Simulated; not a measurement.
**What a trial cell of TaC relaxes into**

Theory: DFT PBE, scalar-relativistic, plane waves, PAW. Cutoff 420 eV, Γ-centred k mesh, Gaussian smearing, no spin polarisation in the final step.

TaC was placed on the tenorite structure type (C2/c, No. 15), with Ta in place of Cu, C in place of O, at a guessed volume.

```yaml
crystal:
  lattice:
    - [2.41711, -1.76630, 0.00000]
    - [2.41711, 1.76630, 0.00000]
    - [-0.87735, 0.00000, 5.22041]
  atoms:
    - { symbol: Ta, position: [0.00000, 0.50000, 0.00000] }
    - { symbol: Ta, position: [0.50000, 0.00000, 0.50000] }
    - { symbol: C, position: [0.58160, 0.41840, 0.25000] }
    - { symbol: C, position: [0.41840, 0.58160, 0.75000] }
```

Cell and atoms relax at zero pressure; the relaxation can't lower the symmetry of the start. After a coarse first stage the cell is made exact in the group found at 0.06 Å.

Formation energies are uncorrected and refer to the elements' standard structures at the same level.

Q: Which crystal results?

A: It ends in Fm-3m (No. 225). The result has the rock salt structure. Conventional cell: a = 4.476 Å. Around Ta lie 6 C at 2.24 Å; C is coordinated by 6 Ta at 2.24 Å.

```cif
data_structure
_symmetry_space_group_name_H-M 'Fm-3m'
_symmetry_Int_Tables_number 225
_cell_length_a 4.4755
_cell_length_b 4.4755
_cell_length_c 4.4755
_cell_angle_alpha 90.000
_cell_angle_beta 90.000
_cell_angle_gamma 90.000
_cell_volume 89.65
loop_
_atom_site_label
_atom_site_type_symbol
_atom_site_symmetry_multiplicity
_atom_site_Wyckoff_symbol
_atom_site_fract_x
_atom_site_fract_y
_atom_site_fract_z
_atom_site_occupancy
Ta1 Ta 4 a 0.00000 0.00000 0.00000 1
C1 C 4 b 0.50000 0.00000 0.00000 1
```

Q: What are its volume, energy, density and gap?

A: The volume per atom is 11.21 Å³. The density is 14.30 g/cm³ and the energy over the elements is -0.60 eV/atom. The gap on the 22×22×22 mesh is 0 eV (a metal).

The final run used a 22×22×22 mesh on its 2-atom cell and 0.10 eV smearing. For metals, differences of a few meV/atom aren't resolved. Spin–orbit coupling is left out. A structure relaxed within its symmetry needn't be a true minimum.

Cost: 3 runs of about 0.43 core-minutes in all, on Intel Xeon 6975P-C (Granite Rapids) (shared hosts).